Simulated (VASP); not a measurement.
A run of VASP 6.6.1 is set up as follows.

INCAR

```
SYSTEM = Na
ALGO     = Normal         ! electronic algorithm
EDIFF    = 1E-6           ! SCF threshold, eV
ENCUT    = 400            ! plane-wave cutoff, eV
GGA      = PE             ! functional
ISIF     = 2              ! what is computed and relaxed
ISMEAR   = 0              ! smearing method
ISPIN    = 2              ! spin polarisation
ISYM     = 0            
IVDW     = 11             ! dispersion correction
LASPH    = .True.         ! aspherical terms in the spheres
LCHARG   = .False.        ! write CHGCAR
LORBIT   = 11             ! projections on sites
LREAL    = .False.        ! projectors in reciprocal space
LWAVE    = .False.        ! write WAVECAR
MAGMOM   = 0.5            ! initial moments
NBANDS   = 14             ! bands
NELM     = 60             ! most SCF steps
NUPDOWN  = 1              ! fixed moment
PREC     = Accurate       ! precision mode
SIGMA    = 0.01           ! smearing width, eV
```

File KPOINTS:

```
k-points
0
Gamma
  1 1 1
  0 0 0
```

File POSCAR:

```
Na                                      
1.0
   10.5000000000      0.0000000000      0.0000000000
    0.0000000000     11.0000000000      0.0000000000
    0.0000000000      0.0000000000     11.5000000000
  Na            
     1
Selective dynamics
Direct
     0.5000000000000000    0.5045454544999970    0.5000000000000000   F   F   F
```

Potentials or basis: VASP PAW PBE potentials, release 64 (Na_pv).

Launch:

```sh
$ cat potpaw_PBE.64/Na_pv/POTCAR > POTCAR
$ mpirun -np 4 vasp_gam > vasp.out
```

Problem. Estimate the dispersion energy per atom.

Solution. -0.003 eV.

Caveat: the total moment is fixed, so each spin has its own Fermi level.

Time and hardware: the PBE+D3 single point behind this took 20 s of wall time on 4 MPI ranks of AMD EPYC 9R45 (Zen 5). The host was shared with other jobs.
